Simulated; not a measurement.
Free-standing sheet of LaSCl, relaxed with PBE+D3(BJ):

```yaml
crystal:
  lattice:
    - [4.09540, 0.00000, 0.00000]
    - [-2.04770, 3.54672, 0.00000]
    - [0.00000, 0.00000, 32.00000]
  periodic: [true, true, false]
  atoms:
    - { symbol: La, position: [0.00000, 0.00000, 0.50470] }
    - { symbol: S, position: [0.33333, 0.66667, 0.54949] }
    - { symbol: Cl, position: [0.33333, 0.66667, 0.44581] }
```

All runs: unnamed code, plane waves and PAW. First level: PBE+D3(BJ), scalar-relativistic. Plane waves to 420 eV, a k mesh through Γ of 6×6×1 on the computed 3-atom cell and Gaussian smearing (0.02 eV); no spin polarisation. The sheet is isolated along c (Coulomb cut-off).

For this level, the band gap on the sampled k points is 2.67 eV and the least direct gap is 2.67 eV (nearly direct). The ionisation potential from the Kohn-Sham band edge is 7.43 eV (top face), 6.87 eV (bottom face). The electron affinity from the Kohn-Sham band edge is 4.76 eV (top face), 4.20 eV (bottom face).

Task: What does PBE+D3(BJ) with spin-orbit coupling give at the same atoms (6×6×1 mesh, 420 eV)?

Result: Band gap on the sampled k points 2.65 eV; least direct gap 2.65 eV (nearly direct); ionisation potential from the Kohn-Sham band edge 7.42 eV (top face), 6.85 eV (bottom face); electron affinity from the Kohn-Sham band edge 4.77 eV (top face), 4.21 eV (bottom face).

Empty f levels come out too low without a Hubbard U and can form the conduction band's edge or flat bands above it. The sheet is a generated trial structure of the 1H type, which may not exist.

Wall time of the runs with 3 atoms in the input: PBE+D3(BJ) single point, 26 s; PBE+D3(BJ) single point with spin-orbit coupling, 77 s. They ran on 2 threads of Arm Neoverse V1. Launch command: `dft run input.yaml --threads 2 --pin off --max-ram 5632MiB --backend cpu --events-out ev --progress --plain --runs-dir out`. This isn't a like-for-like benchmark. The hosts were shared with other jobs. The program was a development build.
